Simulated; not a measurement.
**Li2CuO2 (Immm): which magnetic order lies lowest**

An exercise on one series of results from a longer session: the logs are not shown, and one member is left open.

Computed with an electronic-structure code (DFT PBE+U (U_eff = 4 eV on Cu 3d), scalar-relativistic, plane waves, PAW, unless a step's input says otherwise).

### Starting point

It takes space group Immm (No. 71, orthorhombic). Conventional cell: a = 2.903 Å, b = 3.700 Å, c = 9.371 Å, α = 90.00°, β = 90.00°, γ = 90.00°. Li (site symmetry mm2) is surrounded by 4 O at 1.95 to 1.99 Å. Cu (site symmetry mmm) has 4 O at 1.98 Å as nearest neighbours. O (site symmetry mm2) is surrounded by 4 Li at 1.95 to 1.99 Å and 2 Cu at 1.98 Å.

As a file:

```xyz
5
Lattice="-1.4517 1.8502 4.6856 1.4517 -1.8502 4.6856 1.4517 1.8502 -4.6856" Properties=species:S:1:pos:R:3 pbc="T T T"
Li    0.0000    1.8502    2.7118
Li    1.4517    0.0000    1.9738
Cu    0.0000    1.8502    0.0000
O     0.0000    0.0000    3.3387
O     0.0000    0.0000    6.0324
```

An earlier run at PBE+U (U_eff = 4 eV on Cu 3d) left this cell at 10.068 Å³/atom and -0.01 GPa (8×8×8 mesh).

The first run:

The input, input.yaml:

```yaml
crystal:
  lattice:
    - [2.9033178912, 0.0, 0.0]
    - [0.0, 3.7003610292, 0.0]
    - [0.0, 0.0, 9.3711630638]
  atoms:
    - { symbol: Li, position: [0.0, 0.5, 0.2893803034] }
    - { symbol: Li, position: [0.5, 0.0, 0.2106196966] }
    - { symbol: Cu, position: [0.0, 0.5, 0.0], spin: 1.0 }
    - { symbol: O, position: [0.0, 0.0, 0.3562790123] }
    - { symbol: O, position: [0.0, 0.0, 0.6437209877] }
    - { symbol: Li, position: [0.5, 1.0, 0.7893803034] }
    - { symbol: Li, position: [1.0, 0.5, 0.7106196966] }
    - { symbol: Cu, position: [0.5, 1.0, 0.5], spin: 1.0 }
    - { symbol: O, position: [0.5, 0.5, 0.8562790123] }
    - { symbol: O, position: [0.5, 0.5, 1.1437209877] }
basis:
  ecutwfc: 300
  ecutrho_ratio: 4
kpoints:
  mp_grid: { grid: [4, 4, 2] }
hamiltonian:
  xc: pbe
  hubbard: { sites: [{ species: Cu, l: d, u_eff: 4.0 }] }
scf:
  occupations: { method: gaussian, width: 0.05 }
output:
  forces: true
  stress: true
  eigenvalues: true
  populations: true
  hubbard: { sites: [{ species: Cu, l: d }] }
magnetization:
  spin_polarized: true
```

Run with:

```sh
> dft run input.yaml --threads 2 --pin off --max-ram 5120MiB --backend cpu --events-out ev --progress --plain --runs-dir out
```

Steps of the session up to this table: Ferromagnetic, larger cell; Antiferromagnetic, propagation vector (1, 1, 1); Antiferromagnetic, propagation vector (1/2, 1/2, 0); Antiferromagnetic, propagation vector (1/2, 0, 1/2).

One of the session's tables, all rows but one given; the rest of the session is left out.

```
                                              order  above the lowest (meV/atom)  gap on the mesh (eV)
                                      ferromagnetic                            ?                     ?
    antiferromagnetic, propagation vector (1, 1, 1)                          0.0                  1.07
antiferromagnetic, propagation vector (1/2, 1/2, 0)                          2.8                  1.04
antiferromagnetic, propagation vector (1/2, 0, 1/2)                          2.7                  0.93
```

Estimate the missing values for ferromagnetic.

**Answer.** above the lowest (meV/atom): 1.7; gap on the mesh (eV): 0.53. In the column «above the lowest (meV/atom)» it lies between antiferromagnetic, propagation vector (1, 1, 1) (0.0) and antiferromagnetic, propagation vector (1/2, 0, 1/2) (2.7).

The first row is the run of the earlier session that started with parallel moments (-1633.9071 eV/atom). A larger cell is measured against the parallel state in that same cell where that was run, so that mesh errors cancel.

The work goes on in this order: antiferromagnetic, propagation vector (1, 1, 1), the lowest.

Limits of these values: These runs use low settings on purpose, so the order of the states isn't a property of the material. Only these orders were tried, at zero temperature; the one found in experiment may not be among them. Warnings in the runs' records: cutoff below recommended, anti translation declined.

Cost: 8 of the runs behind this (inputs of 5 to 10 atoms) took 12 s to 1.8 min of wall time each (median 26 s), on 2 threads of Intel Xeon at 2.5 GHz (Skylake/Cascade Lake). The hosts were shared, so the times are rough. The program was a development build.
